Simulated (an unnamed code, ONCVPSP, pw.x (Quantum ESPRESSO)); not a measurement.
What a changed setting does to a pw.x run (fcc Zr)

Potential: optimised norm-conserving Vanderbilt (ONCV), ONCVPSP 4.0.1, PBE; core [Ar] 3d10, reference 4s2 4p6 4d2 5s2; waves: 4s+5s: rc 1.95 bohr, ncon 3, nbas 6, qcut 6.4 1/bohr, 2 projectors; 4p: rc 2.10 bohr, ncon 4, nbas 8, qcut 8 1/bohr, 1 projector; 4d: rc 2.65 bohr, ncon 5, nbas 10, qcut 6.6 1/bohr, 2 projectors, debl 1.6 Ha; local part: polynomial inside 1.90 bohr (lpopt 5, dvloc0 2 Ha); core correction: Teter function fitted to the true core (icmod 2), fcfact 0.55.

The reference run (k-mesh 13³, cutoffs 50/200 Ry, Fermi–Dirac 0.01 Ry, mixing_beta 0.4, conv_thr 1e-9, no spin) gives 0.76 GPa at 23.229 Å³/atom, where all-electron LAPW gives 0.31 GPa. This run, with its own iteration cap, changes k-mesh points per axis to 1, a wrong or extreme entry chosen on purpose.

```
&control
  calculation='scf', prefix='x', pseudo_dir='./', outdir='./tmp', tstress=.true., disk_io='none'
/
&system
  ibrav=0, nat=1, ntyp=1, ecutwfc=50, ecutrho=200, nbnd=14,
  occupations='smearing', smearing='fd', degauss=0.01
/
&electrons
  conv_thr=1e-09, mixing_beta=0.4, electron_maxstep=70
/
ATOMIC_SPECIES
Zr 1.0 Zr.UPF
CELL_PARAMETERS angstrom
  0.00000000 2.26464521 2.26464521
  2.26464521 0.00000000 2.26464521
  2.26464521 2.26464521 0.00000000
ATOMIC_POSITIONS crystal
Zr 0.0000 0.0000 0.0000
K_POINTS automatic
1 1 1 0 0 0
```

```bash
pw.x < Zr.scf.in > Zr.scf.out
```

**Question.** How does the run end?

**Answer.** It converges in 6 iterations; the free energy moves by -796.5 meV/atom and the pressure by +61.69 GPa. The result is not a property of the crystal.

```
Message from routine setup:
     using ibrav=0 with symmetry is DISCOURAGED, use correct ibrav instead
     lattice parameter (alat)  =       6.0522  a.u.
     unit-cell volume          =     156.7571 (a.u.)^3
     number of electrons       =        12.00
     number of Kohn-Sham states=           14
     kinetic-energy cutoff     =      50.0000  Ry
     charge density cutoff     =     200.0000  Ry
     scf convergence threshold =      1.0E-09
     Exchange-correlation= PBE
     number of k points=     1  Fermi-Dirac smearing, width (Ry)=  0.0100
     iteration #  1     ecut=    50.00 Ry     beta= 0.40
     total energy              =    -113.35623470 Ry
     estimated scf accuracy    <       0.01195372 Ry
     iteration #  2     ecut=    50.00 Ry     beta= 0.40
     total energy              =    -113.35738198 Ry
     estimated scf accuracy    <       0.00400605 Ry
     iteration #  3     ecut=    50.00 Ry     beta= 0.40
     total energy              =    -113.35751793 Ry
     estimated scf accuracy    <       0.00005375 Ry
     iteration #  4     ecut=    50.00 Ry     beta= 0.40
     total energy              =    -113.35752288 Ry
     estimated scf accuracy    <       0.00000169 Ry
     iteration #  5     ecut=    50.00 Ry     beta= 0.40
     total energy              =    -113.35752308 Ry
     estimated scf accuracy    <       0.00000060 Ry
     iteration #  6     ecut=    50.00 Ry     beta= 0.40
     the Fermi energy is    15.1749 ev
!    total energy              =    -113.35752320 Ry
     estimated scf accuracy    <          5.2E-10 Ry
     smearing contrib. (-TS)   =      -0.03819085 Ry
     The total energy is F=E-TS. E is the sum of the following terms:
     one-electron contribution =     -18.90671061 Ry
     hartree contribution      =      14.78278314 Ry
     xc contribution           =     -32.05893991 Ry
     ewald contribution        =     -77.13646497 Ry
     convergence has been achieved in   6 iterations
          total   stress  (Ry/bohr**3)                   (kbar)     P=      624.52
     Message from routine punch:
     Nothing written, as per user request (disk_io='none')
```

The run took about 1 s on one core of a shared server CPU.

Quantum ESPRESSO was version 7.5.
